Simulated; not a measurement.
# Si4Sn: from a guess to a relaxed structure

Method: DFT PBE, scalar-relativistic, plane waves, PAW. Cutoff 420 eV, Gaussian smearing, Γ-centred meshes. Cell and atoms relax first on a coarse mesh, the cell is then made exact in the group found at 0.06 to 0.08 Å, and last on a converged mesh; the steps can't lower the symmetry of their start. No spin polarisation.

This trial cell of Si4Sn was written down by chemical analogy (R-3m, No. 166). Its size is a guess.

```cif
data_structure
_symmetry_space_group_name_H-M 'P 1'
_symmetry_Int_Tables_number 1
_cell_length_a 16.5296
_cell_length_b 16.5296
_cell_length_c 16.5296
_cell_angle_alpha 13.934
_cell_angle_beta 13.934
_cell_angle_gamma 13.934
_cell_volume 227.92
loop_
_atom_site_label
_atom_site_type_symbol
_atom_site_fract_x
_atom_site_fract_y
_atom_site_fract_z
_atom_site_occupancy
Si1 Si 0.02500 0.02500 0.02500 1
Si2 Si 0.97500 0.97500 0.97500 1
Si3 Si 0.37500 0.37500 0.37500 1
Si4 Si 0.42500 0.42500 0.42500 1
Si5 Si 0.77500 0.77500 0.77500 1
Si6 Si 0.22500 0.22500 0.22500 1
Si7 Si 0.62500 0.62500 0.62500 1
Si8 Si 0.57500 0.57500 0.57500 1
Sn1 Sn 0.82500 0.82500 0.82500 1
Sn2 Sn 0.17500 0.17500 0.17500 1
```

Energies over the elements count from the elements' standard structures at the same level, with no fitted energy shifts. The references include grey tin.

Question: Which structure results?

Answer: The symmetry stays R-3m (No. 166). The volume per atom stays near 22.8 Å³. The shortest distance goes from 2.46 Å (Si–Sn, Si–Si and Sn–Sn) to 2.37 Å (Si–Si). Conventional cell: a = 3.946 Å, c = 50.713 Å. Si on its first site is surrounded by 4 Si at 2.37–2.40 Å; Si on its second site is surrounded by 4 Si at 2.37–2.40 Å; Si on its third site is surrounded by 4 Si at 2.37–2.39 Å; around Si on its fourth site lie 3 Si at 2.39 Å and 1 Sn at 2.62 Å; Sn has 1 Si at 2.62 Å and 3 Sn at 2.77 Å.

```
Si Sn
1.0
     1.97300    1.13911   16.90434
    -1.97300    1.13911   16.90434
     0.00000   -2.27823   16.90434
Si Sn
8 2
Direct
  0.02340 0.02340 0.02340
  0.97660 0.97660 0.97660
  0.37150 0.37150 0.37150
  0.41828 0.41828 0.41828
  0.76616 0.76616 0.76616
  0.23384 0.23384 0.23384
  0.62850 0.62850 0.62850
  0.58172 0.58172 0.58172
  0.81780 0.81780 0.81780
  0.18220 0.18220 0.18220
```

Question: How does it come out in energy, and is it a metal?

Answer:

* Energy over the elements: +0.13 eV/atom
* Gap on the 12×12×12 mesh of the 10-atom cell: 0 eV (a metal)

It can't be a ground state, since the elements alone are lower.

The last run used Gaussian smearing of 0.10 eV. A structure relaxed within its symmetry needn't be a true minimum. Another cell of the same search, in I4_1/a, lies 57 meV/atom lower, so this cell isn't the stable form at this level.

Run times: 3 of the runs behind this (PBE cell relaxation; inputs of 10 atoms) took 3.2 to 28 min of wall time each, on one thread of Intel Xeon at 2.5 GHz (Skylake/Cascade Lake). Launch command: `dft run input.yaml --threads 1 --pin off --max-ram 2560MiB --backend cpu --events-out ev --progress --plain --runs-dir out`. The hosts were shared, and the program was a development build.
